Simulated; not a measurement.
**GaSb across functionals**

```
Ga Sb
1.0
     0.00000    3.10806    3.10806
     3.10806    0.00000    3.10806
     3.10806    3.10806    0.00000
Ga Sb
1 1
Direct
  0.00000 0.00000 0.00000
  0.25000 0.25000 0.25000
```

Atom numbers follow the list: Ga1, Sb2.

The cell was built from the zincblende type and relaxed in the same program, and has space group F-43m; it needn't be a known or the stable phase.

No spin–orbit coupling, which matters for the heavy atoms here.

One fixed cell is solved with several functionals by LAPW (all electrons), scalar-relativistically. A positive pressure means that the functional wants a larger cell.

Settings: a Γ-centred 9×9×9 k mesh, Fermi–Dirac smearing of 0.08 eV, basis error target 1 meV/atom, no spin polarisation.

Gaps under 0.4 eV may close at points that the mesh misses.

One of the runs gave P (GPa) = -1.95, gap over the k mesh and a high-symmetry path (eV) = 0.12, lowest level at Γ above −25 eV, from the valence-band top or, without a gap, the Fermi level (eV) = -15.37. Which setting was it?
A. PBE
B. LDA
C. r²SCAN
D. PBEsol

C. The full set:
| setting | P (GPa) | gap over the k mesh and a high-symmetry path (eV) | lowest level at Γ above −25 eV, from the valence-band top or, without a gap, the Fermi level (eV) |
| --- | --- | --- | --- |
| PBE | -0.03 | none | -15.00 |
| LDA | -3.70 | none | -15.06 |
| PBEsol | -2.31 | none | -14.98 |
| r²SCAN | -1.95 | 0.12 | -15.37 |

Time and hardware: 4 timed runs behind this (inputs of 2 atoms) took 22 to 30 s of wall time each, on one thread (processor not recorded). The program was a development build.
